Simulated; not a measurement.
# ZnCdSe2: the cell at several levels of theory

Cell and atoms of an ordered 4-atom cell of ZnCdSe2 on the wurtzite lattice (P3m1) are relaxed in turn with PBE and r2SCAN. This is a trial cell built on a prototype, not taken from a measured structure, and it needn't be the compound's ground state.

Code: an electronic-structure code. PAW datasets, plane waves, zero pressure. Computed, not measured; no magnetism was allowed, and the structure may never have been made.

## 1. Starting point

This is the cell as the run starts from it, not yet at rest; its lengths are not the crystal's.

The symmetry is P3m1 (No. 156, trigonal); a = 4.002 Å, c = 6.535 Å in the conventional setting, 22.66 Å³ an atom. Near Zn stand 4 Se at 2.45 Å; near Cd stand 4 Se at 2.45 Å; near Se stand 3 Cd at 2.45 Å and 1 Zn at 2.45 Å; near Se stand 3 Zn at 2.45 Å and 1 Cd at 2.45 Å.

As a file:

```cif
data_structure
_symmetry_space_group_name_H-M 'P3m1'
_symmetry_Int_Tables_number 156
_cell_length_a 4.0021
_cell_length_b 4.0021
_cell_length_c 6.5355
_cell_angle_alpha 90.000
_cell_angle_beta 90.000
_cell_angle_gamma 120.000
_cell_volume 90.66
loop_
_atom_site_label
_atom_site_type_symbol
_atom_site_symmetry_multiplicity
_atom_site_Wyckoff_symbol
_atom_site_fract_x
_atom_site_fract_y
_atom_site_fract_z
_atom_site_occupancy
Zn1 Zn 1 b 0.33333 0.66667 0.00000 1
Cd1 Cd 1 c 0.66667 0.33333 0.50000 1
Se1 Se 1 b 0.33333 0.66667 0.37500 1
Se2 Se 1 c 0.66667 0.33333 0.87500 1
```

## 2. Relaxation with PBE

The input, input.yaml:

```yaml
crystal:
  lattice:
    - [4.0021396411, 0.0, 0.0]
    - [-2.0010698205, 3.4659545987, 0.0]
    - [0.0, 0.0, 6.5354940339]
  atoms:
    - { symbol: Zn, position: [0.3333333333, 0.6666666667, 0.0] }
    - { symbol: Cd, position: [0.6666666667, 0.3333333333, 0.5] }
    - { symbol: Se, position: [0.3333333333, 0.6666666667, 0.375] }
    - { symbol: Se, position: [0.6666666667, 0.3333333333, 0.875] }
kpoints:
  mp_grid: { grid: [6, 6, 4] }
hamiltonian:
  xc: pbe
scf:
  occupations: { method: fermi_dirac, width: 0.02 }
relax:
  f_tol: 0.005
  cell: {}
```

Command:

```
> dft run input.yaml --threads 2 --pin off --max-ram 2211MiB --backend cpu --events-out ev --progress --plain --runs-dir out
```

What it wrote:

```text
Warning: RAYON_NUM_THREADS=2 ignored (pool sized by the plan → 2); use --threads N
Engine: dft, aarch64-unknown-linux-gnu
Pseudopotentials: kind: paw
Pseudopotential: Zn, paw, valence charge 12, recommended cutoff 420 eV (normal), Zn.paw
Pseudopotential: Cd, paw, valence charge 20, recommended cutoff 420 eV (normal), Cd.paw
Pseudopotential: Se, paw, valence charge 16, recommended cutoff 420 eV (normal), Se.paw
Functional definition: PBE
  parameter kappa = 0.804
  parameter beta = 0.06672455060314922
  exchange = pbe_x(kappa = kappa, mu = beta*pi^2/3)
  correlation = pbe_c(beta = beta)
Crystal: 4 atoms, lattice volume = 90.655 Å³
Basis set: ecut = 420 eV, 1785 PW (Γ), exchange–correlation on 54×54×90 points (8 copies of the dense FFT grid, shifted against one another)
Bands: 39, of which v1, the nominal top of the filled ones, is band 32 counted from 1 (31 counted from 0)
Symmetry: 6 space group operations
Space group: P3m1 (ITA 156), of the structure as read, at distance tolerance 4.5e-5 Å
k-points: 24 of 144 (time reversal used)
Non-local potential: Zn, projectors of the file, l = 0: 2, l = 1: 2, l = 2: 3, l = 3: 1
Non-local potential: Cd, projectors of the file, l = 0: 3, l = 1: 2, l = 2: 2, l = 3: 1
Non-local potential: Se, projectors of the file, l = 0: 2, l = 1: 2, l = 2: 3, l = 3: 1
PAW form: soft (Blöchl's): semilocal exchange-correlation on the pseudo side does not see the compensation charge
PAW one-centre angular grid: Zn, 590 points (default); XC on 64 Gauss nodes
PAW one-centre angular grid: Cd, 590 points (default); XC on 64 Gauss nodes
PAW one-centre angular grid: Se, 590 points (default); XC on 64 Gauss nodes
Initial density: superposition of atomic densities (neutral atoms: chi_scale 0, normalization atom), corrected by the library's trained network
Initial wavefunctions: pseudopotential atomic-orbital guess
Functional: x = pbe(κ = 0.804, μ = 0.2195149727645171), c = pbe(β = 0.06672455060314922)
SCF iter   1: F=—  HF=-22513.523584 eV  |F-HF|=—  |Δ(HF+E_count)|=         —  Δρ=6.56e-4  dr2=5.18e-4  ethr=1.77e-3  ⟨swp⟩=6.2  Hψ=3602  notcnv=0
preconditioner: auto → Resta (q_TF=auto, 2.574 Å⁻¹)  ε∞=4.7  [insulator: Δε(μ)=1.151 eV  Ē_g=12.210 eV  σ=0.020 eV  W_gap=1.00  n_scr=22 (ndim 8)  ℏωp=23.4 eV  f_vac=0.126  D(μ)=0.00/eV (n_scr^D=0)  ε∞_Penn≈4.7]
SCF iter   2: F=—  HF=-22513.525080 eV  |F-HF|=—  |Δ(HF+E_count)|=   1.50e-3  Δρ=4.06e-4  dr2=1.86e-4  ethr=8.09e-7  ⟨swp⟩=2.1  Hψ=1902  notcnv=0  defer=21
SCF iter   3: F=—  HF=-22513.525071 eV  |F-HF|=—  |Δ(HF+E_count)|=   8.31e-6  Δρ=1.78e-4  dr2=4.05e-5  ethr=2.91e-7  ⟨swp⟩=2.0  Hψ=1233  notcnv=0  defer=21
SCF iter   4: F=—  HF=-22513.525086 eV  |F-HF|=—  |Δ(HF+E_count)|=   1.41e-5  Δρ=9.76e-5  dr2=8.03e-6  ethr=6.33e-8  ⟨swp⟩=2.0  Hψ=1320  notcnv=0  defer=21
SCF iter   5: F=—  HF=-22513.525085 eV  |F-HF|=—  |Δ(HF+E_count)|=   1.13e-7  Δρ=4.93e-5  dr2=2.33e-6  ethr=1.25e-8  ⟨swp⟩=2.0  Hψ=1165  notcnv=0  defer=21
SCF iter   6: F=—  HF=-22513.525086 eV  |F-HF|=—  |Δ(HF+E_count)|=   7.48e-7  Δρ=1.78e-5  dr2=4.38e-7  ethr=3.65e-9  ⟨swp⟩=2.0  Hψ=1247  notcnv=0  defer=21
SCF iter   7: F=-22513.525086 eV  HF=-22513.525086 eV  |F-HF|=3.11e-8  |Δ(HF+E_count)|=   1.91e-7  Δρ=5.34e-6  dr2=3.21e-8  ethr=1.56e-10  ⟨swp⟩=3.0  Hψ=3650  notcnv=0
SCF 1 converged in 7 iterations: F = -22513.525086 eV  dr2 = 3.21e-8
relax step   1: F+E_penalty+E_count = -22513.52508640 eV  Δ(F+E_penalty+E_count) = +0.000e0 eV  max|allowed force component| = 1.639e0 eV/Å  Δτ_max = 0.0000 Å  P = +12.626 GPa  Ω = 90.655 Å³  (7 SCF iters, dr2 threshold 1.00e-7 eV, accepted)
Crystal: 4 atoms, lattice volume = 103.852 Å³
Basis set: ecut = 420 eV, 1985 PW (Γ), exchange–correlation on 54×54×90 points (8 copies of the dense FFT grid, shifted against one another)
Initial density: handed on by an earlier stage of this run
Initial wavefunctions: those handed on with the density
iter 1 solved again at ethr=2.41e-4 eV; its pass at ethr=3.10e-3 eV (dr2=1.54e-1 eV) is discarded
SCF iter   1: F=—  HF=-22514.241573 eV  |F-HF|=—  |Δ(HF+E_count)|=         —  Δρ=1.15e-2  dr2=1.54e-1  ethr=2.41e-4  ⟨swp⟩=1.8  Hψ=5532  notcnv=0
preconditioner: auto → Resta (q_TF=auto, 2.517 Å⁻¹)  ε∞=4.6  [insulator: Δε(μ)=0.737 eV  Ē_g=11.495 eV  σ=0.020 eV  W_gap=1.00  n_scr=22 (ndim 8)  ℏωp=21.9 eV  f_vac=0.177  D(μ)=0.00/eV (n_scr^D=0)  ε∞_Penn≈4.6]
SCF iter   2: F=—  HF=-22514.201097 eV  |F-HF|=—  |Δ(HF+E_count)|=   4.05e-2  Δρ=5.39e-3  dr2=2.60e-2  ethr=2.40e-4  ⟨swp⟩=3.8  Hψ=1851  notcnv=0
SCF iter   3: F=—  HF=-22514.197879 eV  |F-HF|=—  |Δ(HF+E_count)|=   3.22e-3  Δρ=2.06e-3  dr2=4.04e-3  ethr=4.06e-5  ⟨swp⟩=3.0  Hψ=1998  notcnv=0  defer=49
SCF iter   4: F=—  HF=-22514.197307 eV  |F-HF|=—  |Δ(HF+E_count)|=   5.72e-4  Δρ=9.99e-4  dr2=1.22e-3  ethr=6.31e-6  ⟨swp⟩=2.0  Hψ=1290  notcnv=0  defer=49
SCF iter   5: F=—  HF=-22514.197937 eV  |F-HF|=—  |Δ(HF+E_count)|=   6.30e-4  Δρ=3.20e-4  dr2=1.90e-4  ethr=1.91e-6  ⟨swp⟩=2.0  Hψ=1633  notcnv=0  defer=49
SCF iter   6: F=—  HF=-22514.198138 eV  |F-HF|=—  |Δ(HF+E_count)|=   2.01e-4  Δρ=1.27e-4  dr2=3.59e-5  ethr=2.97e-7  ⟨swp⟩=2.0  Hψ=1630  notcnv=0  defer=49
SCF iter   7: F=—  HF=-22514.198198 eV  |F-HF|=—  |Δ(HF+E_count)|=   5.98e-5  Δρ=4.77e-5  dr2=3.00e-6  ethr=5.60e-8  ⟨swp⟩=2.0  Hψ=1316  notcnv=0  defer=49
SCF iter   8: F=-22514.198206 eV  HF=-22514.198206 eV  |F-HF|=2.77e-7  |Δ(HF+E_count)|=   7.98e-6  Δρ=1.03e-5  dr2=1.30e-7  ethr=6.25e-10  ⟨swp⟩=3.9  Hψ=4543  notcnv=0
SCF 2 converged in 8 iterations: F = -22514.198206 eV  dr2 = 1.30e-7
relax step   2: F+E_penalty+E_count = -22514.19820626 eV  Δ(F+E_penalty+E_count) = -6.731e-1 eV  max|allowed force component| = 2.719e-1 eV/Å  Δτ_max = 0.1384 Å  P = +1.204 GPa  Ω = 103.852 Å³  energy of the carried Pulay correction = -3.831e-3 eV  (8 SCF iters, dr2 threshold 4.00e-7 eV, accepted)
Crystal: 4 atoms, lattice volume = 105.902 Å³
Basis set: ecut = 420 eV, 2045 PW (Γ), exchange–correlation on 54×54×90 points (8 copies of the dense FFT grid, shifted against one another)
iter 1 solved again at ethr=1.04e-5 eV; its pass at ethr=3.10e-3 eV (dr2=6.65e-3 eV) is discarded
SCF iter   1: F=—  HF=-22514.215728 eV  |F-HF|=—  |Δ(HF+E_count)|=         —  Δρ=2.28e-3  dr2=6.85e-3  ethr=1.04e-5  ⟨swp⟩=2.3  Hψ=5297  notcnv=0
preconditioner: auto → Resta (q_TF=auto, 2.509 Å⁻¹)  ε∞=4.6  [insulator: Δε(μ)=0.646 eV  Ē_g=11.448 eV  σ=0.020 eV  W_gap=1.00  n_scr=34 (ndim 8)  ℏωp=21.6 eV  f_vac=0.170  D(μ)=0.00/eV (n_scr^D=0)  ε∞_Penn≈4.6]
SCF iter   2: F=—  HF=-22514.213944 eV  |F-HF|=—  |Δ(HF+E_count)|=   1.78e-3  Δρ=1.04e-3  dr2=1.15e-3  ethr=1.04e-5  ⟨swp⟩=2.9  Hψ=1274  notcnv=0
SCF iter   3: F=—  HF=-22514.213724 eV  |F-HF|=—  |Δ(HF+E_count)|=   2.20e-4  Δρ=3.26e-4  dr2=1.04e-4  ethr=1.79e-6  ⟨swp⟩=2.1  Hψ=1754  notcnv=0
SCF iter   4: F=—  HF=-22514.213779 eV  |F-HF|=—  |Δ(HF+E_count)|=   5.54e-5  Δρ=2.19e-4  dr2=4.79e-5  ethr=1.63e-7  ⟨swp⟩=2.7  Hψ=1307  notcnv=0
SCF iter   5: F=—  HF=-22514.213768 eV  |F-HF|=—  |Δ(HF+E_count)|=   1.09e-5  Δρ=4.63e-5  dr2=5.54e-6  ethr=7.49e-8  ⟨swp⟩=2.0  Hψ=1219  notcnv=0
SCF iter   6: F=—  HF=-22514.213771 eV  |F-HF|=—  |Δ(HF+E_count)|=   2.58e-6  Δρ=1.92e-5  dr2=7.23e-7  ethr=8.65e-9  ⟨swp⟩=2.0  Hψ=1634  notcnv=0
SCF iter   7: F=-22514.213772 eV  HF=-22514.213772 eV  |F-HF|=1.87e-7  |Δ(HF+E_count)|=   8.64e-7  Δρ=9.55e-6  dr2=1.38e-7  ethr=6.25e-10  ⟨swp⟩=5.0  Hψ=3913  notcnv=0
SCF 3 converged in 7 iterations: F = -22514.213772 eV  dr2 = 1.38e-7
relax step   3: F+E_penalty+E_count = -22514.21377174 eV  Δ(F+E_penalty+E_count) = -1.557e-2 eV  max|allowed force component| = 2.799e-2 eV/Å  Δτ_max = 0.0321 Å  P = +0.213 GPa  Ω = 105.902 Å³  energy of the carried Pulay correction = -4.381e-3 eV  (7 SCF iters, dr2 threshold 4.00e-7 eV, accepted)
Crystal: 4 atoms, lattice volume = 106.303 Å³
Basis set: ecut = 420 eV, 2057 PW (Γ), exchange–correlation on 54×54×90 points (8 copies of the dense FFT grid, shifted against one another)
iter 1 solved again at ethr=1.82e-7 eV; its pass at ethr=3.10e-3 eV (dr2=1.17e-4 eV) is discarded
SCF iter   1: F=—  HF=-22514.214012 eV  |F-HF|=—  |Δ(HF+E_count)|=         —  Δρ=3.05e-4  dr2=8.26e-5  ethr=1.82e-7  ⟨swp⟩=3.0  Hψ=5126  notcnv=0
preconditioner: auto → Resta (q_TF=auto, 2.507 Å⁻¹)  ε∞=4.6  [insulator: Δε(μ)=0.635 eV  Ē_g=11.437 eV  σ=0.020 eV  W_gap=1.00  n_scr=34 (ndim 8)  ℏωp=21.6 eV  f_vac=0.170  D(μ)=0.00/eV (n_scr^D=0)  ε∞_Penn≈4.6]
SCF iter   2: F=—  HF=-22514.214047 eV  |F-HF|=—  |Δ(HF+E_count)|=   3.47e-5  Δρ=1.48e-4  dr2=1.89e-5  ethr=1.29e-7  ⟨swp⟩=2.3  Hψ=1336  notcnv=0
SCF iter   3: F=—  HF=-22514.214044 eV  |F-HF|=—  |Δ(HF+E_count)|=   3.30e-6  Δρ=2.91e-5  dr2=1.57e-6  ethr=2.96e-8  ⟨swp⟩=2.0  Hψ=1556  notcnv=0
SCF iter   4: F=—  HF=-22514.214044 eV  |F-HF|=—  |Δ(HF+E_count)|=   6.87e-7  Δρ=2.77e-5  dr2=5.85e-7  ethr=2.45e-9  ⟨swp⟩=2.0  Hψ=1510  notcnv=0
SCF iter   5: F=-22514.214044 eV  HF=-22514.214044 eV  |F-HF|=4.76e-8  |Δ(HF+E_count)|=   3.53e-8  Δρ=1.14e-5  dr2=1.20e-7  ethr=1.91e-10  ⟨swp⟩=3.5  Hψ=4350  notcnv=0
SCF 4 converged in 5 iterations: F = -22514.214044 eV  dr2 = 1.20e-7
relax step   4: F+E_penalty+E_count = -22514.21404432 eV  Δ(F+E_penalty+E_count) = -2.726e-4 eV  max|allowed force component| = 8.079e-3 eV/Å  Δτ_max = 0.0036 Å  P = +0.018 GPa  Ω = 106.303 Å³  energy of the carried Pulay correction = -4.487e-3 eV  (5 SCF iters, dr2 threshold 1.22e-7 eV, accepted)
Crystal: 4 atoms, lattice volume = 106.342 Å³
iter 1 solved again at ethr=1.59e-9 eV; its pass at ethr=3.10e-3 eV (dr2=1.02e-6 eV) is discarded
SCF iter   1: F=—  HF=-22514.213985 eV  |F-HF|=—  |Δ(HF+E_count)|=         —  Δρ=3.17e-5  dr2=1.11e-6  ethr=1.59e-9  ⟨swp⟩=3.0  Hψ=4896  notcnv=0
preconditioner: auto → Resta (q_TF=auto, 2.507 Å⁻¹)  ε∞=4.6  [insulator: Δε(μ)=0.634 eV  Ē_g=11.436 eV  σ=0.020 eV  W_gap=1.00  n_scr=34 (ndim 8)  ℏωp=21.6 eV  f_vac=0.169  D(μ)=0.00/eV (n_scr^D=0)  ε∞_Penn≈4.6]
SCF iter   2: F=—  HF=-22514.214043 eV  |F-HF|=—  |Δ(HF+E_count)|=   5.79e-5  Δρ=1.60e-5  dr2=2.76e-7  ethr=1.59e-9  ⟨swp⟩=2.0  Hψ=1297  notcnv=0
SCF iter   3: F=—  HF=-22514.214043 eV  |F-HF|=—  |Δ(HF+E_count)|=   9.62e-9  Δρ=8.09e-6  dr2=9.06e-8  ethr=4.31e-10  ⟨swp⟩=2.0  Hψ=1338  notcnv=0
SCF iter   4: F=—  HF=-22514.214043 eV  |F-HF|=—  |Δ(HF+E_count)|=   1.90e-8  Δρ=3.21e-6  dr2=1.74e-8  ethr=1.42e-10  ⟨swp⟩=2.8  Hψ=1530  notcnv=0
SCF iter   5: F=-22514.214043 eV  HF=-22514.214043 eV  |F-HF|=2.44e-9  |Δ(HF+E_count)|=   1.79e-8  Δρ=8.34e-7  dr2=1.41e-9  ethr=6.37e-12  ⟨swp⟩=4.0  Hψ=4195  notcnv=0
SCF 5 converged in 5 iterations: F = -22514.214043 eV  dr2 = 1.41e-9
relax step   5: F+E_penalty+E_count = -22514.21404286 eV  Δ(F+E_penalty+E_count) = +1.460e-6 eV  max|allowed force component| = 2.811e-3 eV/Å  Δτ_max = 0.0003 Å  P = -0.001 GPa  Ω = 106.342 Å³  energy of the carried Pulay correction = -4.497e-3 eV  (5 SCF iters, dr2 threshold 4.08e-9 eV, accepted)
Basis set: ecut = 420 eV, 2057 PW (Γ), exchange–correlation on 60×60×96 points (8 copies of the dense FFT grid, shifted against one another)
Initial wavefunctions: pseudopotential atomic-orbital guess (no wavefunctions were taken with the density)
iter 1 solved again at ethr=2.31e-7 eV; its pass at ethr=3.10e-3 eV (dr2=1.48e-4 eV) is discarded
SCF iter   1: F=—  HF=-22514.184639 eV  |F-HF|=—  |Δ(HF+E_count)|=         —  Δρ=1.24e-3  dr2=6.49e-5  ethr=2.31e-7  ⟨swp⟩=3.0  Hψ=6018  notcnv=0
preconditioner: auto → Resta (q_TF=auto, 2.507 Å⁻¹)  ε∞=4.6  [insulator: Δε(μ)=0.640 eV  Ē_g=11.443 eV  σ=0.020 eV  W_gap=1.00  n_scr=34 (ndim 8)  ℏωp=21.6 eV  f_vac=0.170  D(μ)=0.00/eV (n_scr^D=0)  ε∞_Penn≈4.6]
SCF iter   2: F=—  HF=-22514.208783 eV  |F-HF|=—  |Δ(HF+E_count)|=   2.41e-2  Δρ=6.35e-4  dr2=1.93e-5  ethr=1.01e-7  ⟨swp⟩=2.0  Hψ=1521  notcnv=0
SCF iter   3: F=—  HF=-22514.217550 eV  |F-HF|=—  |Δ(HF+E_count)|=   8.77e-3  Δρ=1.45e-4  dr2=1.85e-6  ethr=3.02e-8  ⟨swp⟩=2.0  Hψ=1509  notcnv=0
SCF iter   4: F=—  HF=-22514.217984 eV  |F-HF|=—  |Δ(HF+E_count)|=   4.35e-4  Δρ=4.50e-5  dr2=6.62e-7  ethr=2.88e-9  ⟨swp⟩=2.0  Hψ=1302  notcnv=0
SCF iter   5: F=—  HF=-22514.218012 eV  |F-HF|=—  |Δ(HF+E_count)|=   2.76e-5  Δρ=1.52e-5  dr2=1.63e-7  ethr=1.03e-9  ⟨swp⟩=2.3  Hψ=1402  notcnv=0
SCF iter   6: F=—  HF=-22514.218015 eV  |F-HF|=—  |Δ(HF+E_count)|=   3.65e-6  Δρ=5.78e-6  dr2=4.73e-8  ethr=2.55e-10  ⟨swp⟩=2.0  Hψ=1188  notcnv=0
SCF iter   7: F=—  HF=-22514.218016 eV  |F-HF|=—  |Δ(HF+E_count)|=   4.12e-7  Δρ=1.30e-6  dr2=2.48e-9  ethr=7.39e-11  ⟨swp⟩=2.0  Hψ=1368  notcnv=0
SCF iter   8: F=—  HF=-22514.218016 eV  |F-HF|=—  |Δ(HF+E_count)|=   5.74e-9  Δρ=6.66e-7  dr2=3.00e-10  ethr=3.87e-12  ⟨swp⟩=2.0  Hψ=1368  notcnv=0
SCF iter   9: F=—  HF=-22514.218016 eV  |F-HF|=—  |Δ(HF+E_count)|=   1.60e-9  Δρ=2.83e-7  dr2=7.01e-11  ethr=1.00e-12  ⟨swp⟩=2.0  Hψ=1680  notcnv=0
SCF iter  10: F=-22514.218016 eV  HF=-22514.218016 eV  |F-HF|=2.18e-11  |Δ(HF+E_count)|=  4.37e-11  Δρ=6.17e-8  dr2=4.54e-12  ethr=1.00e-12  ⟨swp⟩=4.0  Hψ=3278  notcnv=0
SCF 6 converged in 10 iterations: F = -22514.218016 eV  dr2 = 4.54e-12
relax step   6: F+E_penalty+E_count = -22514.21801573 eV  Δ(F+E_penalty+E_count) = -3.973e-3 eV  max|allowed force component| = 4.097e-3 eV/Å  Δτ_max = 0.0000 Å  P = -0.005 GPa  Ω = 106.342 Å³  stress off target by 1.12e-2 GPa  SCF on the basis re-selected at this cell (its energy is not comparable with the rows above)  (10 SCF iters)
basis re-selected at this cell: Δ(F+E_penalty+E_count) = -3.973e-3 eV, ΔP = -0.004 GPa vs the last step (what re-selecting the basis moved, of the pressure what is left beyond the Pulay correction that the steps carried, after the strain that the cell walked since its last selection, with what the two solves' SCF thresholds leave and, on support functions, any second-order correction that the steps lacked; it is no measure of the basis error at this ecutwfc). The dense FFT grid was sized anew with the basis: this SCF ran on 30×30×48 points, the steps before it on 27×27×45, so part of this shift can come from that change (see relax.cell in the input reference). This SCF's stress stands 1.12e-2 GPa from its target on what of the cell is left free (relax.cell.stress_tol is 5.00e-2 GPa) and its largest allowed force component is 4.10e-3 eV/Å (relax.f_tol is 5.00e-3 eV/Å): within both
SCF converged after 10 iterations
Free energy (F): -22514.218016 eV
Harris-Foulkes:  -22514.218016 eV  (|F-HF|=2.18e-11)
Internal energy: -22514.218016 eV  (E = F + TS)
E sigma→0 (E₀):  -22514.218016 eV
Fermi energy:    6.979066 eV
--- Per-component energies (eV) ---
  E_band       = -1302.739031
  E_kinetic    = 872.005909
  E_local      = -10993.670322  (includes V_loc(G=0)·N_el)
  E_nonlocal   = -542.983538
  E_hartree    = 5166.004003
  E_xc         = -521.344932
  E_vxc        = -468.608997  (∫ρ·V_xc dr)
  E_paw        = -9735.199856  (= ΣΔE_a)
  E_vpaw       = -501.488642  (= ΣTr[D̂ρ^β])
  E_aug_tail   = -0.001513  (compensation charges beyond the density's cutoff)
  E_ewald      = -6759.027768
  E_smearing   = -0.000000  (= −TS)
  E_closure    = -0.000000  (closes the sum)
  Σ components = -22514.218016   (vs F -22514.218016, Δ=0.00e0)
--- Forces (eV/Å), atoms counted from 1 ---
  atom   1  Zn     0.00000000    -0.00000000     0.00258645
  atom   2  Cd    -0.00000000     0.00000000     0.00133408
  atom   3  Se     0.00000000    -0.00000000    -0.00409660
  atom   4  Se    -0.00000000     0.00000000     0.00017637
  max |Σ_I F_I| component: 2.96e-7 eV/Å
--- Stress (GPa, compression-positive) ---
       -0.001296       0.000000       0.000000
        0.000000      -0.001296       0.000000
        0.000000       0.000000      -0.011245
  P = ⅓ Tr σ = -0.0046 GPa (-0.046 kbar)
--- Relaxed structure (5 steps of the walk, 5 accepted, 1 SCFs on fresh bases) ---
  F+E_penalty+E_count = -22514.21801573 eV   max|allowed force component| = 4.097e-3 eV/Å   (the final SCF, on the basis selected at the relaxed cell)
  cell:  # Å, volume = 106.3425 Å³
    - [4.204619141302246, -3.032792573262005e-11, 3.4385971468328405e-17]
    - [-2.102309570624858, 3.6413069896212207, -1.578800196438861e-17]
    - [5.615229140754056e-17, 2.649273896188477e-18, 6.945809203551456]
  atoms:
    - { symbol: Zn, position: [0.33333333333333326, 0.6666666666666665, -0.0010716328113672983] }
    - { symbol: Cd, position: [0.6666666666666665, 0.33333333333333326, 0.5050078404391044] }
    - { symbol: Se, position: [0.33333333333333326, 0.6666666666666665, 0.3561380598096029] }
    - { symbol: Se, position: [0.6666666666666665, 0.33333333333333326, 0.8899257325626598] }
```

It took 41 s on 2 threads of Arm Neoverse N1, shared host; peak memory 0.41 GiB.

The path of the relaxation:

| step | energy change (meV/atom) | largest force (eV/Å) | pressure (GPa) | volume (Å³/atom) |
| --- | --- | --- | --- | --- |
| 1 | 0.0 | 1.6392 | 12.63 | 22.664 |
| 2 | -168.3 | 0.2719 | 1.20 | 25.963 |
| 3 | -172.2 | 0.0280 | 0.21 | 26.476 |
| 4 | -172.2 | 0.0081 | 0.02 | 26.576 |
| 5 | -172.2 | 0.0028 | 0.00 | 26.586 |
| 6 | -173.2 | 0.0041 | 0.00 | 26.586 |

Step 6 solves the same cell on a plane-wave basis chosen anew, so the energy can jump there without a move.

The table lists every geometry solved, with passes on a fresh basis, whose energies don't compare exactly with the rows above.

|  | before | after | change |
| --- | --- | --- | --- |
| a (Å) | 4.002 | 4.205 | +5.06 % |
| c (Å) | 6.535 | 6.946 | +6.28 % |
| volume (Å³/atom) | 22.664 | 26.586 | +17.30 % |
| shortest distance (Å) | 2.451 | 2.481 | +1.24 % |
| space group | P3m1 | P3m1 | same |

(Part 1 of 2 ends here.)
